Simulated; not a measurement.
**Magnetic orders of VSe**

Level of theory: DFT PBE, scalar-relativistic, plane waves, PAW.

```
V Se
1.0
     3.10920    0.00000    0.00000
     0.00000    3.10920    0.00000
     0.00000    0.00000    3.10920
V Se
1 1
Direct
  0.00000 0.00000 0.00000
  0.50000 0.50000 0.50000
```

The plane-wave cutoff is 420 eV and the Γ-centred k-mesh is 14×14×14. The occupation rule is Gaussian smearing, 0.1 eV, the list of starting moments (μB, in atom order) is 3 0 and the check for lower electronic states after the SCF is off.

Each order was relaxed in cell and atoms. A propagation vector, in units of the reciprocal vectors, doubles the cell, which takes an equally dense mesh. Site moments are spin moments in atom-centred spheres that scale with the neighbour distance. The states are those that the runs reached from these starts; a lower one can exist.

**Question.** Order the starts by the energy of the state that they reach, lowest first.
A. no spin
B. antiferromagnetic, doubled cell, propagation vector (0, 1/2, 1/2)
C. ferromagnetic

**Answer.** B (0.00 meV/atom), C (1.33 meV/atom), A (40.1 meV/atom).

```json
{"start": "no spin", "ends": "non-magnetic", "energy above lowest (meV/atom)": "40.1", "site moments (μB)": "none over 0.05", "gap on mesh (eV)": "metal", "volume (Å³/atom)": "14.78"}
{"start": "ferromagnetic", "ends": "ferromagnetic", "energy above lowest (meV/atom)": "1.33", "site moments (μB)": "V +0.99, Se -0.07", "gap on mesh (eV)": "metal", "volume (Å³/atom)": "15.03"}
{"start": "antiferromagnetic, doubled cell, propagation vector (0, 1/2, 1/2)", "ends": "antiferromagnetic", "energy above lowest (meV/atom)": "0.00", "site moments (μB)": "V +1.57, V -1.57", "gap on mesh (eV)": "metal", "volume (Å³/atom)": "15.44"}
```

Run times: 3 timed runs behind this (PBE cell relaxation; inputs of 2 to 4 atoms) took 15 s to 4.6 min of wall time each, on 2 threads (processor not recorded). The program was a development build.
